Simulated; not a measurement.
Two states of CdNiF₆

```xyz
8
Lattice="5.1791 -0.1406 -0.0579 -2.7114 4.4766 0.0221 0.0292 -2.9446 4.5471" Properties=species:S:1:pos:R:3 pbc="T T T"
F     1.6049    0.4522    1.3126
F    -1.1400    1.3324    1.0999
F     1.9796    2.8468    1.0901
F     0.8632    1.1153    3.2077
F    -1.5478    0.4094    3.3990
F     0.4121   -1.4838    3.5060
Cd    2.8298   -1.4876    2.2698
Ni    0.0380    0.2011    0.0633
```

The numbers come from plane-wave PAW DFT: PBE, with U_eff = 4.71 eV on Ni d (all-electron-ortho-atomic projectors), 420 eV, 5×5×4 (shifted by 0, 0.5, 0 steps) k points, gaussian occupations (width 0.0195 eV). Nothing was relaxed.

State A: F1 up, F4 up, Ni8 up (collinear spin). State B: F1 down, F4 down, Ni8 up (collinear spin).

**Question.** Which state is lower, and how do they differ?

**Answer.** State B is lower by 3.0 meV an atom at zero smearing. So small a gap isn't resolved on this mesh where a state is a metal.

```csv
state,free energy (meV/atom),largest moment in a small sphere (μB),net moment (μB/cell),gap on mesh (eV),pressure (GPa),largest force (eV/Å)
A,3.0,1.11,2.00,metal,-2.3,3.50
B,0.0,1.08,0.00,metal,-2.3,3.56
```

Origin: a cell with some sites substituted, so it need not be a known compound. Caveats: another magnetic order, which this cell may not hold, can open a gap; the k mesh is coarse if the cell is a metal; atoms or cell far from equilibrium.

Run times: of two timed runs behind this (inputs of 8 atoms), the shorter took 3 min of wall time and the longer 3.6 min, on one thread (processor not recorded). The program was a development build.
